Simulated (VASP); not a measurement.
# Fe: surface energy

Fe, slab, 12 atoms in the cell. PBEsol; PAW potentials Fe (PBE set).

Crystal: Fe, Im-3m; Vacuum (Å): 12; k-point spacing in the plane (1/Å): 0.25; Face: (1 1 1); Atomic planes: 12; Free planes on each face: all; Starting cell: bulk cell relaxed first with the same functional.

## Input

INCAR.step1:
```
SYSTEM = Fe
ALGO = Normal
EDIFF = 1E-7
ENCUT = 350
GGA = PS
ISMEAR = 1
ISPIN = 2
KPAR = 8
LASPH = .TRUE.
LCHARG = .FALSE.
LMAXMIX = 4
LORBIT = 11
LREAL = .FALSE.
LWAVE = .FALSE.
MAGMOM = 3
NELM = 120
PREC = Accurate
SIGMA = 0.1
```

INCAR.step2, as INCAR.step1 but for:
```
- MAGMOM = 3
+ MAGMOM = 3 3 3 3 3 3 3 3 3 3 3 3
```

INCAR.step3, as INCAR.step2 but for:
```
+ DIPOL = 0.5 0.5 0.5
+ EDIFFG = -0.005
+ IBRION = 2
+ IDIPOL = 3
+ ISIF = 2
+ LDIPOL = .TRUE.
+ LVACPOTAV = .TRUE.
+ LVHAR = .TRUE.
+ NSW = 80
```

KPOINTS.step1:
```
Automatic mesh
0
Gamma
  8 8 66
  0 0 0
```

KPOINTS.step2:
```
Automatic mesh
0
Gamma
  8 8 1
  0 0 0
```

POSCAR.step1:
```
Fe
1.0
    3.9380321891      0.0000000000      0.0000000000
   -1.9690160946      3.4104359167      0.0000000000
    1.9690160946      1.1368119723      0.8038474545
Fe
1
Direct
    0.0000000000      0.0000000000      0.0000000000
```

POSCAR.step2:
```
Fe
1.0
    3.9380321891      0.0000000000      0.0000000000
   -1.9690160946      3.4104359167      0.0000000000
    0.0000000000      0.0000000000     20.8423220000
Fe
12
Direct
    0.3333333333      0.1666666667      0.2878757943
    0.0000000000      0.5000000000      0.3264438317
    0.6666666667      0.8333333334      0.3650118690
    0.3333333333      0.1666666667      0.4035799065
    0.0000000000      0.5000000000      0.4421479439
    0.6666666667      0.8333333334      0.4807159813
    0.3333333334      0.1666666667      0.5192840187
    0.0000000000      0.5000000001      0.5578520561
    0.6666666667      0.8333333334      0.5964200935
    0.3333333334      0.1666666668      0.6349881310
    0.0000000000      0.5000000001      0.6735561683
    0.6666666667      0.8333333334      0.7121242057
```

Commands (each step's output is kept before the next begins):
```
cat potpaw_PBE.64/Fe/POTCAR > POTCAR
cp INCAR.step1 INCAR
cp KPOINTS.step1 KPOINTS
cp POSCAR.step1 POSCAR
mpirun -np 8 vasp_std > vasp.out
rm WAVECAR CHG
cp INCAR.step2 INCAR
cp KPOINTS.step2 KPOINTS
cp POSCAR.step2 POSCAR
mpirun -np 8 vasp_std > vasp.out
rm WAVECAR CHG
cp INCAR.step3 INCAR
mpirun -np 8 vasp_std > vasp.out
```

## Result

- Surface energy (J/m²): 3.20
- Surface energy, atoms not relaxed (J/m²): 3.30
- Work function, upper and lower face (eV): 4.09, 4.09

Work function: 4.09 eV on both faces.

Spacings from the top against the bulk: -3.6 %, -19.7 %, +12.4 %.

VASP 6.6.1 took 893 s on 8 cores (Intel Xeon 6975P-C (Granite Rapids)), a shared host.
